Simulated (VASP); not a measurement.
# Black phosphorene under biaxial strain

How do the gap and the band positions of black phosphorene follow biaxial strain?

Method: PBE with D3(BJ); plane waves and PAW (P), in the first sound run; inputs show where later runs differ, in VASP 6.6.1.

## 1. Set-up

The cell holds 4 atoms: 4 P. Its edges and angles: a = 4.620 Å, b = 3.300 Å, c = 22.000 Å, α = 90.0°, β = 90.0°, γ = 90.0°. Vacuum lies along c.

## 2. Relaxing the monolayer

The sheet's cell relaxes in its plane with the atoms, while the vacuum is kept.

INCAR

```
SYSTEM = P
PREC = Normal
ENCUT = 350
EDIFF = 1E-06
NELM = 120
ISMEAR = 0
SIGMA = 0.03
LREAL = .FALSE.
ALGO = Normal
GGA = PE
IVDW = 12
NBANDS = 16
LORBIT = 11
LWAVE = .FALSE.
LCHARG = .FALSE.
KPAR = 4
IBRION = 2
NSW = 50
ISIF = 3
EDIFFG = -0.015
POTIM = 0.4
IDIPOL = 3
LDIPOL = .TRUE.
DIPOL = 0.5 0.5 0.5
LATTICE_CONSTRAINTS = .TRUE. .TRUE. .FALSE.
```

POSCAR

```
P
1.0
    4.6200000000      0.0000000000      0.0000000000
    0.0000000000      3.3000000000      0.0000000000
    0.0000000000      0.0000000000     22.0000000000
P
4
Direct
    0.0900000000      0.0000000000      0.4522727273
    0.4100000000      0.5000000000      0.4522727273
    0.5900000000      0.5000000000      0.5477272727
    0.9100000000      0.0000000000      0.5477272727
```

KPOINTS

```
Automatic mesh
0
Gamma
7 9 1
0 0 0
```

The projector-augmented-wave data sets are P (PBE family, release 64).

The run is started by

```console
$ mpirun -np 4 vasp_std
```

Output:

```text
[banner, memory and clock lines left out]
running    4 mpi-ranks, on    1 nodes
 distrk:  each k-point on    1 cores,    4 groups
 distr:  one band on    1 cores,    1 groups

 POSCAR found type information on POSCAR P
 POSCAR found :  1 types and       4 ions
 LDA part: xc-table for (Slater+PW92), standard interpolation
 POSCAR, INCAR and KPOINTS ok, starting setup
 FFT: planning ... GRIDC
 FFT: planning ... GRID_SOFT
 FFT: planning ... GRID
 WAVECAR not read
 entering main loop
       N       E                     dE             d eps       ncg     rms          rms(c)
DAV:   1     0.117936864753E+03    0.11794E+03   -0.52341E+03   640   0.637E+02
DAV:   2    -0.798184609954E+01   -0.12592E+03   -0.11928E+03  1000   0.143E+02
DAV:   3    -0.214082095688E+02   -0.13426E+02   -0.13374E+02   896   0.567E+01
DAV:   4    -0.216579865904E+02   -0.24978E+00   -0.24944E+00   864   0.989E+00
DAV:   5    -0.216654325772E+02   -0.74460E-02   -0.74448E-02  1000   0.153E+00    0.102E+01
DAV:   6    -0.215202975740E+02    0.14514E+00   -0.83802E-02   864   0.151E+00    0.602E+00
DAV:   7    -0.214519347511E+02    0.68363E-01   -0.15049E-01   848   0.205E+00    0.314E-01
DAV:   8    -0.214512441923E+02    0.69056E-03   -0.97155E-03   888   0.607E-01    0.137E-01
DAV:   9    -0.214510764156E+02    0.16778E-03   -0.53361E-04  1064   0.139E-01    0.112E-01
DAV:  10    -0.214508658986E+02    0.21052E-03   -0.18095E-04   888   0.671E-02    0.693E-02
DAV:  11    -0.214507556178E+02    0.11028E-03   -0.15369E-04   872   0.562E-02    0.181E-02
DAV:  12    -0.214511556093E+02   -0.39999E-03   -0.27106E-04   752   0.614E-02    0.135E-02
DAV:  13    -0.214512687085E+02   -0.11310E-03   -0.88770E-06   848   0.176E-02    0.121E-02
DAV:  14    -0.214514573139E+02   -0.18861E-03   -0.53594E-06   848   0.133E-02    0.467E-03
DAV:  15    -0.214515381643E+02   -0.80850E-04   -0.33366E-06   800   0.785E-03    0.624E-03
DAV:  16    -0.214515993269E+02   -0.61163E-04   -0.11737E-06   664   0.484E-03    0.195E-03
DAV:  17    -0.214516130047E+02   -0.13678E-04   -0.27993E-07   704   0.240E-03    0.216E-03
DAV:  18    -0.214516235907E+02   -0.10586E-04   -0.29891E-07   616   0.216E-03    0.503E-04
DAV:  19    -0.214516242407E+02   -0.65007E-06   -0.16716E-08   640   0.633E-04
   1 F= -.22399897E+02 E0= -.22399897E+02  d E =-.223999E+02
 curvature:   0.00 expect dE= 0.000E+00 dE for cont linesearch  0.000E+00
 trial: gam= 0.00000 g(F)=  0.231E-02 g(S)=  0.137E-01 ort = 0.000E+00 (trialstep = 0.100E+01)
 search vector abs. value=  0.160E-01
 bond charge predicted
       N       E                     dE             d eps       ncg     rms          rms(c)
DAV:   1    -0.214523999900E+02   -0.77640E-03   -0.37104E-01   728   0.319E+00    0.623E-01
DAV:   2    -0.214466084577E+02    0.57915E-02   -0.17104E-02   840   0.768E-01    0.333E-01
DAV:   3    -0.214436559998E+02    0.29525E-02   -0.46660E-03   760   0.352E-01    0.719E-02
DAV:   4    -0.214435526762E+02    0.10332E-03   -0.34016E-04   936   0.106E-01    0.523E-02
DAV:   5    -0.214435417629E+02    0.10913E-04   -0.20715E-05  1024   0.275E-02    0.155E-02
DAV:   6    -0.214435359774E+02    0.57855E-05   -0.12518E-05   848   0.194E-02    0.590E-03
DAV:   7    -0.214435370554E+02   -0.10780E-05   -0.93337E-07   632   0.575E-03    0.222E-03
DAV:   8    -0.214435393368E+02   -0.22814E-05   -0.41523E-07   592   0.363E-03    0.796E-04
DAV:   9    -0.214435443158E+02   -0.49790E-05   -0.43723E-07   584   0.284E-03    0.919E-04
DAV:  10    -0.214435479842E+02   -0.36684E-05   -0.22045E-07   672   0.187E-03    0.414E-04
DAV:  11    -0.214435517236E+02   -0.37393E-05   -0.20632E-07   592   0.154E-03    0.341E-04
DAV:  12    -0.214435527742E+02   -0.10506E-05   -0.22823E-08   640   0.766E-04    0.173E-04
DAV:  13    -0.214435538326E+02   -0.10583E-05   -0.31089E-08   616   0.651E-04    0.108E-04
DAV:  14    -0.214435539597E+02   -0.12713E-06   -0.29317E-09   624   0.312E-04
   2 F= -.22409180E+02 E0= -.22409180E+02  d E =-.928343E-02
[...]
3 F= -.22409381E+02 E0= -.22409381E+02  d E =-.948457E-02
[...]
4 F= -.22413909E+02 E0= -.22413909E+02  d E =-.452739E-02
[...]
5 F= -.22415028E+02 E0= -.22415028E+02  d E =-.564626E-02
[...]
6 F= -.22418717E+02 E0= -.22418717E+02  d E =-.368918E-02
[...]
7 F= -.22422319E+02 E0= -.22422319E+02  d E =-.729130E-02
 curvature:  -3.05 expect dE=-0.603E-03 dE for cont linesearch -0.148E-03
 ZBRENT: extrapolating
 opt :   2.6982  next Energy=   -22.422475 (dE=-0.745E-02)
 bond charge predicted
       N       E                     dE             d eps       ncg     rms          rms(c)
DAV:   1    -0.214296957034E+02    0.19039E-02   -0.50186E-02   656   0.107E+00    0.126E-01
DAV:   2    -0.214294271840E+02    0.26852E-03   -0.21410E-03   872   0.297E-01    0.694E-02
DAV:   3    -0.214293035195E+02    0.12366E-03   -0.20112E-04   864   0.802E-02    0.370E-02
DAV:   4    -0.214292729595E+02    0.30560E-04   -0.70506E-05   792   0.445E-02    0.155E-02
DAV:   5    -0.214292733292E+02   -0.36970E-06   -0.78466E-06   944   0.167E-02
   8 F= -.22422477E+02 E0= -.22422477E+02  d E =-.744953E-02
 curvature:  -3.21 expect dE=-0.168E-03 dE for cont linesearch -0.498E-07
 trial: gam=-0.02175 g(F)=  0.303E-04 g(S)=  0.219E-04 ort = 0.142E-04 (trialstep = 0.117E+01)
 search vector abs. value=  0.578E-04
 reached required accuracy - stopping structural energy minimisation
```

It took 58 s on 4 MPI ranks of Intel Xeon Platinum 8259CL at 2.50GHz (Skylake/Cascade Lake), shared host; peak memory 0.9 GiB; 3.4 min of CPU time.

The logs omit lines about the potential files and the build; timing stands in the text.

OUTCAR, selected parts (step 2):

```text
ion  position               nearest neighbor table
   1  0.090  0.000  0.452-   2 2.22   2 2.22   4 2.26
   2  0.410  0.500  0.452-   1 2.22   1 2.22   3 2.26
   3  0.590  0.500  0.548-   4 2.22   4 2.22   2 2.26
   4  0.910  0.000  0.548-   3 2.22   3 2.22   1 2.26

  LATTYP: Found a simple orthorhombic cell.
 ALAT       =     3.3000000000
 B/A-ratio  =     1.4000000000
 C/A-ratio  =     6.6666666667

 Subroutine GETGRP returns: Found  8 space group operations
 (whereof  4 operations were pure point group operations)

The static configuration has the point symmetry C_2h.
 The point group associated with its full space group is D_2h.

 Found     20 irreducible k-points:

   k-points           NKPTS =     20   k-points in BZ     NKDIM =     20   number of bands    NBANDS=     16

   dimension x,y,z NGX =    24 NGY =   16 NGZ =  108
   dimension x,y,z NGXF=    48 NGYF=   32 NGZF=  216

   ENCUT  =  350.0 eV  25.72 Ry    5.07 a.u.   7.05  5.03 33.56*2*pi/ulx,y,z

   NELECT =      20.0000    total number of electrons

 k-points in reciprocal lattice and weights: Automatic mesh
   0.00000000  0.00000000  0.00000000       0.016
   0.14285714  0.00000000  0.00000000       0.032
   0.28571429  0.00000000  0.00000000       0.032
   0.42857143  0.00000000  0.00000000       0.032
   0.00000000  0.11111111  0.00000000       0.032
   0.14285714  0.11111111  0.00000000       0.063
   0.28571429  0.11111111  0.00000000       0.063
   0.42857143  0.11111111  0.00000000       0.063
   0.00000000  0.22222222  0.00000000       0.032
[...]
0.28571429  0.44444444  0.00000000       0.063
   0.42857143  0.44444444  0.00000000       0.063

 Edisp (eV)   -0.99072

 dipolmoment           0.000000      0.000000      0.000000 electrons x Angstroem

 average (electrostatic) potential at core
       1 -91.3140       2 -91.3140       3 -91.3140       4 -91.3140

 E-fermi :  -2.1281

 k-point     1 :       0.0000    0.0000    0.0000
  band No.  band energies     occupation
    ...
      6      -6.8444      2.00000
      7      -5.7912      2.00000
      8      -4.1881      2.00000
      9      -4.0835      2.00000
     10      -2.3115      2.00000
     11      -1.5666      0.00000
     12      -0.7474      0.00000
     13       0.4251      0.00000
     14       1.1493      0.00000
     15       2.0337      0.00000
    ...

 k-point     2 :       0.1429    0.0000    0.0000
  band No.  band energies     occupation
    ...
      6      -6.5316      2.00000
      7      -5.7047      2.00000
      8      -4.1452      2.00000
      9      -3.6227      2.00000
     10      -3.0234      2.00000
     11      -0.9495      0.00000
     12      -0.6560      0.00000
     13       0.2113      0.00000
     14       1.0093      0.00000
     15       2.2502      0.00000
    ...

 k-point     3 :       0.2857    0.0000    0.0000
  band No.  band energies     occupation
    ...
      6      -5.4581      2.00000
      7      -5.3705      2.00000
      8      -4.3468      2.00000
      9      -4.0248      2.00000
     10      -2.7151      2.00000
     11      -0.4691      0.00000
     12      -0.2763      0.00000
     13      -0.0131      0.00000
     14       0.8404      0.00000
     15       2.2948      0.00000
    ...

 Edisp (eV)   -0.99320

  Total       0.02791     0.03863     0.03042     0.00000     0.00000    -0.00000
  in kB       0.13925     0.19273     0.15177     0.00000     0.00000    -0.00000
  external pressure =        0.16 kB  Pullay stress =        0.00 kB

  energy-cutoff  :      350.00
  volume of cell :      321.14
      direct lattice vectors                 reciprocal lattice vectors
     4.434882065  0.000000000  0.000000000     0.225485139  0.000000000  0.000000000
     0.000000000  3.291499931  0.000000000     0.000000000  0.303812858  0.000000000
     0.000000000  0.000000000 22.000000000     0.000000000  0.000000000  0.045454545

 POSITION                                       TOTAL-FORCE (eV/Angst)
 -----------------------------------------------------------------------------------
      0.36672      0.00000      9.94143         0.002774     -0.000000     -0.013743
      1.85072      1.64575      9.94143        -0.002774      0.000000     -0.013743
      2.58416      1.64575     12.05857         0.002774     -0.000000      0.013743
      4.06816      3.29150     12.05857        -0.002774     -0.000000      0.013743
 -----------------------------------------------------------------------------------
    total drift:                               -0.000000     -0.000000      0.000000

  FREE ENERGIE OF THE ION-ELECTRON SYSTEM (eV)
  ---------------------------------------------------
  free  energy   TOTEN  =       -22.4224770938 eV

  energy  without entropy=      -22.4224770938  energy(sigma->0) =      -22.42247709

 reached required accuracy - stopping structural energy minimisation

 vacuum level on the upper side and lower side of the slab         2.594         2.594

 total charge
# of ion       s       p       d       tot
------------------------------------------
    1        1.080   1.388   0.000   2.468
    2        1.080   1.388   0.000   2.468
    3        1.080   1.388   0.000   2.468
    4        1.080   1.388   0.000   2.468
--------------------------------------------------
tot          4.321   5.552   0.000   9.873

[... 3 further parts left out ...]
```

CONTCAR:

```
P
   1.00000000000000
     4.4348820645929878    0.0000000000000000    0.0000000000000000
     0.0000000000000000    3.2914999311081661    0.0000000000000000
     0.0000000000000000    0.0000000000000000   22.0000000000000000
  P
     4
Direct
     0.0826895819381675    0.0000000000000000    0.4518833794418504
     0.4173104180618326    0.5000000000000000    0.4518833794418504
     0.5826895819381674    0.5000000000000000    0.5481166205581496
     0.9173104180618326    1.0000000000000000    0.5481166205581496
```

The gap is read on the k-mesh alone, so it is an upper bound where the band edges lie off the mesh. The run keeps the 8 symmetry operations of its start, so it cannot find a distortion of lower symmetry.

The steps of the relaxation:

```
step  energy less that of the first step (eV)  largest force (eV/Å)  pressure (GPa)  volume (Å³)
   1                                   0.0000                0.1224           -0.31       335.41
   2                                  -0.0093                0.1616            0.00       330.00
   3                                  -0.0095                0.1729            0.06       329.11
   4                                  -0.0140                0.0742            0.03       327.90
   5                                  -0.0151                0.1230            0.01       326.85
   6                                  -0.0188                0.0920            0.01       325.21
   7                                  -0.0224                0.0294            0.01       321.98
   8                                  -0.0226                0.0140            0.02       321.14
```

```
cell as run  before  after  change
      a (Å)   4.620  4.435  -4.0 %
      b (Å)   3.300  3.291  -0.3 %
```

The atoms that moved most (Å, along periodic axes as changes of fractional coordinates times the final cell, across vacuum about the mean position):

```
atom      dx     dy      dz  length
  P2   0.032  0.000  -0.009   0.034
  P1  -0.032  0.000  -0.009   0.034
  P3  -0.032  0.000   0.009   0.034
  P4   0.032  0.000   0.009   0.034
```

The relaxed structure:

```xyz
4
Lattice="4.4349 0.0000 0.0000 0.0000 3.2915 0.0000 0.0000 0.0000 22.0000" Properties=species:S:1:pos:R:3
P     0.3667    0.0000    9.9414
P     1.8507    1.6457    9.9414
P     2.5842    1.6457   12.0586
P     4.0682    0.0000   12.0586
```

This step gave:

```
electronic cycles              : 81
electrons                      : 20
free energy (TOTEN)            : -22.42 eV
Fermi energy                   : -2.128 eV
metallic                       : no
dipole moment                  : 0, 0, 0 e·Å
gap on the k-mesh              : 0.7449 eV
least direct gap on the k-mesh : 0.7449 eV
```

The run ended after 8 ionic steps, 0.023 eV below its first step, once forces and stress met EDIFFG = -0.015.

## 3. A second relaxation

The plane waves were chosen for the start cell, so the relaxation is repeated from its end.

INCAR: that of step 2 with these lines changed.

```diff
@@ -17,3 +17,3 @@
 IBRION = 2
-NSW = 50
+NSW = 30
 ISIF = 3
```

POSCAR

```
P
1.0
    4.4348820646      0.0000000000      0.0000000000
    0.0000000000      3.2914999311      0.0000000000
    0.0000000000      0.0000000000     22.0000000000
P
4
Direct
    0.0826895819      0.0000000000      0.4518833794
    0.4173104181      0.5000000000      0.4518833794
    0.5826895819      0.5000000000      0.5481166206
    0.9173104181      0.0000000000      0.5481166206
```

KPOINTS is that of step 2.

The run is started by

```console
$ mpirun -np 4 vasp_std
```

Output:

```text
[... set-up lines as in an earlier step ...]
 entering main loop
       N       E                     dE             d eps       ncg     rms          rms(c)
DAV:   1     0.116170959093E+03    0.11617E+03   -0.54442E+03   648   0.648E+02
DAV:   2    -0.826019158327E+01   -0.12443E+03   -0.11878E+03   992   0.144E+02
DAV:   3    -0.213830931445E+02   -0.13123E+02   -0.13060E+02   896   0.562E+01
DAV:   4    -0.216431848329E+02   -0.26009E+00   -0.25919E+00   896   0.994E+00
DAV:   5    -0.216524184047E+02   -0.92336E-02   -0.92323E-02  1000   0.166E+00    0.104E+01
DAV:   6    -0.215013200275E+02    0.15110E+00   -0.89652E-02   856   0.157E+00    0.611E+00
DAV:   7    -0.214292278357E+02    0.72092E-01   -0.16043E-01   848   0.212E+00    0.337E-01
DAV:   8    -0.214278633872E+02    0.13644E-02   -0.11125E-02   912   0.656E-01    0.129E-01
DAV:   9    -0.214276185485E+02    0.24484E-03   -0.57686E-04  1072   0.144E-01    0.114E-01
DAV:  10    -0.214272397703E+02    0.37878E-03   -0.26243E-04   904   0.759E-02    0.896E-02
DAV:  11    -0.214270489505E+02    0.19082E-03   -0.21673E-04   880   0.637E-02    0.227E-02
DAV:  12    -0.214276027743E+02   -0.55382E-03   -0.32920E-04   776   0.680E-02    0.303E-02
DAV:  13    -0.214276853694E+02   -0.82595E-04   -0.13880E-05   808   0.196E-02    0.166E-02
DAV:  14    -0.214278809249E+02   -0.19556E-03   -0.38532E-06   784   0.120E-02    0.574E-03
DAV:  15    -0.214280278324E+02   -0.14691E-03   -0.37565E-06   792   0.933E-03    0.867E-03
DAV:  16    -0.214280944782E+02   -0.66646E-04   -0.15929E-06   704   0.556E-03    0.226E-03
DAV:  17    -0.214281055784E+02   -0.11100E-04   -0.27078E-07   704   0.237E-03    0.143E-03
DAV:  18    -0.214281153186E+02   -0.97402E-05   -0.22838E-07   608   0.182E-03    0.121E-03
DAV:  19    -0.214281175616E+02   -0.22430E-05   -0.52472E-08   664   0.862E-04    0.269E-04
DAV:  20    -0.214281187091E+02   -0.11475E-05   -0.36692E-08   600   0.592E-04    0.368E-04
DAV:  21    -0.214281189011E+02   -0.19204E-06   -0.41017E-09   576   0.270E-04
   1 F= -.22421323E+02 E0= -.22421323E+02  d E =-.224213E+02
 curvature:   0.00 expect dE= 0.000E+00 dE for cont linesearch  0.000E+00
 trial: gam= 0.00000 g(F)=  0.326E-04 g(S)=  0.164E-04 ort = 0.000E+00 (trialstep = 0.100E+01)
 search vector abs. value=  0.490E-04
 reached required accuracy - stopping structural energy minimisation
```

The job ended after 12 s (4 MPI ranks; peak memory 0.81 GiB).

Parts of OUTCAR (step 3):

```text
  LATTYP: Found a simple orthorhombic cell.
 ALAT       =     3.2914999311
 B/A-ratio  =     1.3473741934
 C/A-ratio  =     6.6838828682

 Found     20 irreducible k-points:

   dimension x,y,z NGX =    20 NGY =   16 NGZ =  108
   dimension x,y,z NGXF=    40 NGYF=   32 NGZF=  216

   ENCUT  =  350.0 eV  25.72 Ry    5.07 a.u.   6.77  5.02 33.56*2*pi/ulx,y,z

   NELECT =      20.0000    total number of electrons

 E-fermi :  -2.1260

 k-point     1 :       0.0000    0.0000    0.0000
  band No.  band energies     occupation
    ...
      6      -6.8426      2.00000
      7      -5.7894      2.00000
      8      -4.1864      2.00000
      9      -4.0815      2.00000
     10      -2.3097      2.00000
     11      -1.5649      0.00000
     12      -0.7454      0.00000
     13       0.4270      0.00000
     14       1.1511      0.00000
     15       2.0471      0.00000
    ...

 k-point     2 :       0.1429    0.0000    0.0000
  band No.  band energies     occupation
    ...
      6      -6.5297      2.00000
      7      -5.7030      2.00000
      8      -4.1432      2.00000
      9      -3.6209      2.00000
     10      -3.0216      2.00000
     11      -0.9477      0.00000
     12      -0.6540      0.00000
     13       0.2133      0.00000
     14       1.0112      0.00000
     15       2.2662      0.00000
    ...

 Edisp (eV)   -0.99320

  Total       0.01794     0.03706     0.02336     0.00000     0.00000     0.00000
  in kB       0.08951     0.18492     0.11656     0.00000     0.00000     0.00000
  external pressure =        0.13 kB  Pullay stress =        0.00 kB

 POSITION                                       TOTAL-FORCE (eV/Angst)
 -----------------------------------------------------------------------------------
      0.36672      0.00000      9.94143         0.001699     -0.000000     -0.014437
      1.85072      1.64575      9.94143        -0.001699      0.000000     -0.014437
      2.58416      1.64575     12.05857         0.001699     -0.000000      0.014437
      4.06816      0.00000     12.05857        -0.001699     -0.000000      0.014437
 -----------------------------------------------------------------------------------
    total drift:                                0.000000     -0.000000      0.000000

  FREE ENERGIE OF THE ION-ELECTRON SYSTEM (eV)
  ---------------------------------------------------
  free  energy   TOTEN  =       -22.4213226655 eV

  energy  without entropy=      -22.4213226655  energy(sigma->0) =      -22.42132267

 vacuum level on the upper side and lower side of the slab         2.508         2.508

 total charge
# of ion       s       p       d       tot
------------------------------------------
    1        1.080   1.388   0.000   2.468
    2        1.080   1.388   0.000   2.468
    3        1.080   1.388   0.000   2.468
    4        1.080   1.388   0.000   2.468
--------------------------------------------------
tot          4.321   5.553   0.000   9.874

[... 7 parts as in an earlier step ...]

[... 6 further parts left out ...]
```

Little changed from the start: no atom moved by 0.005 Å and no cell edge by 0.1 %.

Numbers from this step:

```
electronic cycles              : 21
Fermi energy                   : -2.126 eV
gap on the k-mesh              : 0.7448 eV
least direct gap on the k-mesh : 0.7448 eV
```

The start already met the threshold, so nothing moved.

(Continued in part 2 of 7.)

[Lines on the potential files, build, host, timing and source positions are cut from VASP's logs without a mark.]

[Logs are printed without paths, hosts, clocks, repeated set-up lines and the standing remarks that a program may print on its own settings, such as how far it seeks lower states.]

[Hosts, paths, dates, database ids (printed as entryN), source tags and the programs' standing remarks are cut or masked in the printed files.]

[Runs that stopped without an error message from VASP are left out.]

[In band tables of VASP the shares of atoms and orbitals are scaled to a sum of 1 inside the atoms' spheres.]
